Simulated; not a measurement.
Relaxing SiRu3

All numbers below come from DFT r2SCAN, scalar-relativistic, plane waves, PAW. Cutoff 500 eV, Γ-centred k mesh, Gaussian smearing, no spin polarisation in the final step.

SiRu3 was placed on the BiF3 (D0_3) structure type (Fm-3m, No. 225), with Si in place of Bi, Ru in place of F, at a guessed volume.

```
CELL_PARAMETERS angstrom
0.00000 3.13214 3.13214
3.13214 0.00000 3.13214
3.13214 3.13214 0.00000
ATOMIC_POSITIONS crystal
Si 0.00000 0.00000 0.00000
Ru 0.50000 0.50000 0.50000
Ru 0.25000 0.25000 0.25000
Ru 0.75000 0.75000 0.75000
```

Cell and atoms relax at zero pressure; the relaxation can't lower the symmetry of the start. After a coarse first stage the cell is made exact in the group found at 0.06 Å.

Energies over the elements count from the elements' standard structures at the same level, with no empirical corrections.

Problem. Which crystal results?

Solution. It keeps Fm-3m (No. 225). The result has the BiF3 (D0_3) structure. Conventional cell: a = 5.973 Å. Si is coordinated by 8 Ru at 2.59 Å and 6 Ru at 2.99 Å; Ru on Wyckoff site b (1 atom of the primitive cell) has 8 Ru at 2.59 Å and 6 Si at 2.99 Å; Ru on Wyckoff site c (2 atoms of the primitive cell) has 4 Ru at 2.59 Å, 4 Si at 2.59 Å and 6 Ru at 2.99 Å.

```
Si Ru
1.0
     0.00000    2.98633    2.98633
     2.98633    0.00000    2.98633
     2.98633    2.98633    0.00000
Si Ru
1 3
Direct
  0.00000 0.00000 0.00000
  0.50000 0.50000 0.50000
  0.25000 0.25000 0.25000
  0.75000 0.75000 0.75000
```

Problem. What are its volume, energy, density and gap?

Solution. The volume per atom is 13.32 Å³ and the density is 10.33 g/cm³. The energy over the elements is 0.05 eV/atom and the gap on the 14×14×14 mesh is 0 eV (a metal).

The final run used a 14×14×14 mesh on its 4-atom cell and 0.10 eV smearing. The k mesh leaves about 4 meV/atom of noise in metals. Symmetry constrained the relaxation, so the result can be a saddle point. The steps took about 110 core-seconds in all.

Cost: 3 runs of about 1.8 core-minutes in all, on Intel Xeon Platinum 8259CL (Skylake/Cascade Lake) (shared hosts).